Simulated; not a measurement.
ReO3-type ThI₃

Computed with an electronic-structure code (plane waves, PAW, 420 eV cutoff): PBEsol, scalar-relativistic, no spin polarisation, Γ-centred 6×6×6 mesh, 0.05 eV Gaussian smearing; PAW files: the program's generated set soft_2.

```cif
data_structure
_symmetry_space_group_name_H-M 'Pm-3m'
_symmetry_Int_Tables_number 221
_cell_length_a 6.0905
_cell_length_b 6.0905
_cell_length_c 6.0905
_cell_angle_alpha 90.000
_cell_angle_beta 90.000
_cell_angle_gamma 90.000
_cell_volume 225.92
loop_
_atom_site_label
_atom_site_type_symbol
_atom_site_symmetry_multiplicity
_atom_site_Wyckoff_symbol
_atom_site_fract_x
_atom_site_fract_y
_atom_site_fract_z
_atom_site_occupancy
Th1 Th 1 a 0.00000 0.00000 0.00000 1
I1 I 3 d 0.50000 0.00000 0.00000 1
```

The start was a prototype's sites filled with these elements. The Crystallography Open Database lists the compound in space group Cccm, so this is a trial structure. The ideal cubic cell shuts out tilts of the octahedra, which such structures often take.

The cell above was scaled in volume, its shape and atoms being fixed by the lattice's symmetry. Energies are counted from the cell above.

The cell is relaxed to zero pressure at this level.

```json
{"V (Å³/atom)": "54.221", "ΔE (meV/atom)": "8.50", "P from the stress (GPa)": "1.28"}
{"V (Å³/atom)": "55.350", "ΔE (meV/atom)": "1.97", "P from the stress (GPa)": "0.59"}
{"V (Å³/atom)": "56.480", "ΔE (meV/atom)": "0.00", "P from the stress (GPa)": "-0.02"}
{"V (Å³/atom)": "57.610", "ΔE (meV/atom)": "2.09", "P from the stress (GPa)": "-0.56"}
{"V (Å³/atom)": "58.739", "ΔE (meV/atom)": "7.80", "P from the stress (GPa)": "-1.04"}
```

Q: Do the energies and the pressures agree? Compare −ΔE/ΔV between neighbouring points (1 meV/Å³ = 0.1602 GPa) with the mean of their pressures.

A: 
```tsv
interval (Å³/atom)	−ΔE/ΔV (GPa)	mean P (GPa)
54.22 to 55.35	0.9	0.9
55.35 to 56.48	0.3	0.3
56.48 to 57.61	-0.3	-0.3
57.61 to 58.74	-0.8	-0.8
```
They differ by 0.01 GPa at most.

Q: What do the two routes give for V0, B0 and B0′?

A: A third-order Birch–Murnaghan fit of the energies: V0 = 56.44 Å³/atom, B0 = 29 GPa, B0′ = 4.9. A polynomial of P in ln V, with B = −dP/d ln V at P = 0: V0 = 56.45 Å³/atom, B0 = 29 GPa, B0′ = 4.9.

B0·V0 = 28.9 GPa × 56.44 Å³ = 10.17 eV/atom sets the scale: near the minimum ΔE ≈ ½ B0 V0 x², with x = V/V0 − 1, and a pressure of 0.29 GPa squeezes the volume by about 1 %. At the ends of the curve: x = −3.9 % predicts 7.9 meV/atom and the run gives 8.5; x = +4.1 % predicts 8.4 meV/atom and the run gives 7.8. The curve is steeper than the parabola on the compressed side and flatter on the expanded side: the bulk modulus rises with pressure.

These numbers lack spin–orbit coupling. The cell is a metal with an odd number of electrons, and spin polarisation wasn't tried. The program warned that the potential is rough where the density is thin (voids or gaps), so long spacings are poorly fixed.

Cost: 5 of the runs behind this (PBEsol single point; inputs of 4 atoms) needed 6 to 29 s of wall time each (median 6.2 s), on 4 threads of Arm Neoverse N1. Launch command: `dft run input.yaml --threads 4 --pin off --max-ram 4096MiB --backend cpu --events-out ev --progress --plain --runs-dir out`. The hosts were shared, and the program was a development build.
